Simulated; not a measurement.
This Hg2H3F structure is the end of a relaxation. The cell was found from a proposed guess, not taken from experiment.

The calculation used DFT PBE, scalar-relativistic, plane waves, PAW. Cutoff 420 eV, Γ-centred mesh, Gaussian smearing, no spin polarisation.

```xyz
6
Lattice="4.1955 0.0000 0.0000 0.0000 4.1955 0.0000 0.0000 0.0000 7.6264" Properties=species:S:1:pos:R:3 pbc="T T T"
Hg    0.0000    0.0000    0.0775
Hg    2.0977    2.0977    1.7769
H     2.0977    2.0977    5.0361
H     2.0977    2.0977    5.7885
H     0.0000    0.0000    5.0912
F     0.0000    0.0000    4.1482
```

Formation energies are uncorrected and refer to the elements' standard structures at the same level (F₂, H₂ as molecules). The references include crystalline Hg.

Q: Find its symmetry and describe it.

A: P4mm (No. 99). Conventional cell: a = 4.195 Å, c = 7.626 Å. Hg on its first site has 1 H at 2.61 Å and 4 Hg at 3.42 Å; Hg on its second site has 1 H at 3.26 Å, 4 Hg at 3.42 Å and 1 H at 3.61 Å; H on its first site has 1 H at 0.75 Å, 4 H at 2.97 Å, 4 F at 3.10 Å and 1 Hg at 3.26 Å; F has 1 H at 0.94 Å; 2 more sites not described.

Q: What is its formation energy per atom?

A: −0.459 eV/atom. A negative formation energy is needed for stability but isn't enough: competing phases decide.

Q: Is it a metal?

A: No, the gap on the 6×6×4 mesh is 2.55 eV.

The last run used a 6×6×4 mesh (in the run's order of axes) for its 6-atom cell and Gaussian smearing of 0.02 eV. No dispersion correction is applied, so the spacing and binding between layers, chains or molecules are poorly described. These runs have no spin–orbit coupling, which can matter for Hg. Kohn–Sham gaps at this level usually fall short of measured ones. The missing spin–orbit coupling can work the other way here. With hydrogen, zero-point motion can shift formation energies by some tens of meV/atom. A later test with randomly moved atoms came back to the same energy, though modes that don't fit the test's cell weren't probed.

Timing: 3 of the runs behind this (PBE cell relaxation; inputs of 6 atoms) took 17 s to 4.2 min of wall time each, on one thread of Intel Xeon Platinum 8488C (Sapphire Rapids). Launch command: `dft run input.yaml --threads 1 --pin off --max-ram 2560MiB --backend cpu --events-out ev --progress --plain --runs-dir out`. The hosts were shared, so the times are rough. The program was a development build.
